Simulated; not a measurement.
Two states of VF3

```
CELL_PARAMETERS angstrom
3.93187 0.00000 0.00000
0.00000 3.93187 0.00000
0.00000 0.00000 7.86373
ATOMIC_POSITIONS crystal
V 0.00000 0.00000 0.00000
V 0.00000 0.00000 0.50000
F 0.50000 0.00000 0.00000
F 0.50000 0.00000 0.50000
F 0.00000 0.50000 0.00000
F 0.00000 0.50000 0.50000
F 0.00000 0.00000 0.25000
F 0.00000 0.00000 0.75000
```

The numbers come from plane-wave PAW DFT: LDA, with U_eff = 2.87 eV on V d (all-electron-ortho-atomic projectors), 420 eV, 6×6×3 Γ-centred k points, fermi-dirac occupations (width 0.1 eV). Nothing was relaxed.

State A: V1 up, V2 down (collinear spin). State B: V1 up, V2 up (collinear spin).

**Question.** Compare the two self-consistent states.

**Answer.** They are level within 1 meV an atom.

| state | free energy (meV/atom) | largest moment in a small sphere (μB) | net moment (μB/cell) | gap on mesh (eV) | pressure (GPa) | largest force (eV/Å) |
| --- | --- | --- | --- | --- | --- | --- |
| A | 0.6 | 1.54 | 0.00 | 0.91 | -8.6 | 0.02 |
| B | 0.0 | 1.55 | 4.00 | 0.83 | -8.6 | 0.04 |

Origin: a known structure type with other elements, at an estimated volume, so it need not be a known compound. Caveats: the state breaks the symmetry of the cell; an odd or shifted mesh can miss the band edges, so this level's true gap may be smaller.

Of two timed runs behind this (inputs of 8 atoms), the shorter took 62 s of wall time and the longer 73 s, on one thread (processor not recorded). The program was a development build.
